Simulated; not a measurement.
SnO at a changed volume: O-17 NMR of the central transition

Cell: an entry of the Crystallography Open Database (COD), relaxed with PBE at fixed cell and then changed (volume scaled by 1.02, ions relaxed).

Space group Cmme (No. 67); a = 5.0331, b = 5.7579, c = 5.5968 Å.

| site | Wyckoff | site symmetry | x | y | z |
| --- | --- | --- | --- | --- | --- |
| Sn | 4g | mm2 | 0.0000 | 0.7500 | 0.2120 |
| O | 4a | 222 | 0.7500 | 0.5000 | 0.0000 |

One atom of each set is listed; the run and its k-mesh use a cell of 8 atoms with edges of 3.82, 3.82, 11.19 Å.

Computed with an electronic-structure code: DFT, PBE, plane waves and PAW, scalar-relativistic, 420 eV cutoff, Γ-centred 8×8×3 k-points, Fermi–Dirac smearing 0.02 eV.

O-17 has I = 5/2 and Q = -25.58 mb (Pyykkö 2018); at 14.1 T its Larmor frequency is ν₀ = 81.4 MHz. Only the quadrupole interaction is simulated: positions count from each site's isotropic chemical shift, and J coupling is left out, as are shift anisotropy and dipolar coupling, which fast spinning averages.

Simulated pattern of one O site (fast magic-angle spinning, Gaussian broadening 0.07 kHz):

offset (kHz), height and a bar:
```
   -1.827          0 
   -1.778          1 
   -1.730          5 #
   -1.682          8 ##
   -1.633          9 ###
   -1.585          9 ###
   -1.537          9 ###
   -1.488         10 ###
   -1.440         11 ###
   -1.392         19 ######
   -1.343         27 ########
   -1.295         30 #########
   -1.247         32 ##########
   -1.199         34 ##########
   -1.150         36 ###########
   -1.102         39 ############
   -1.054         44 #############
   -1.005         57 #################
   -0.957         93 ############################
   -0.909        100 ##############################
   -0.860         82 ########################
   -0.812         74 ######################
   -0.764         71 #####################
   -0.715         71 #####################
   -0.667         74 ######################
   -0.619         83 #########################
   -0.570         96 #############################
   -0.522         89 ###########################
   -0.474         73 ######################
   -0.426         63 ###################
   -0.377         58 #################
   -0.329         53 ################
   -0.281         50 ###############
   -0.232         47 ##############
   -0.184         44 #############
   -0.136         42 #############
   -0.087         35 ###########
   -0.039         14 ####
    0.009          1 
    0.058          0
```

**Question.** Which |C_Q| and η does the pattern imply?

**Answer.** The pattern spans 1.68 kHz before broadening and its centre of gravity is at -0.725 kHz, which fixes P_Q; the places of the horns and steps fix η. That gives P_Q = 3.14 MHz, |C_Q| = 3.00 MHz and η = 0.53. The sign of C_Q can't be read from the pattern.

Without spin–orbit coupling (the program notes it for Sn) the gradients can shift by some per cent, and by up to a factor of two, as the program warns. The database positions were far from equilibrium, so the relaxed structure may not be the compound's real one.

Time and hardware: the run behind this (8 atoms in its input) took 72 s of wall time on one thread of Intel Xeon 6975P-C (Granite Rapids), with a peak memory of 0.6 GiB. Command: `dft run input.yaml --threads 1 --pin off --max-ram 3072MiB --backend cpu --events-out ev --progress --plain --runs-dir out`. The host was shared, so the time is rough. The program was a development build.
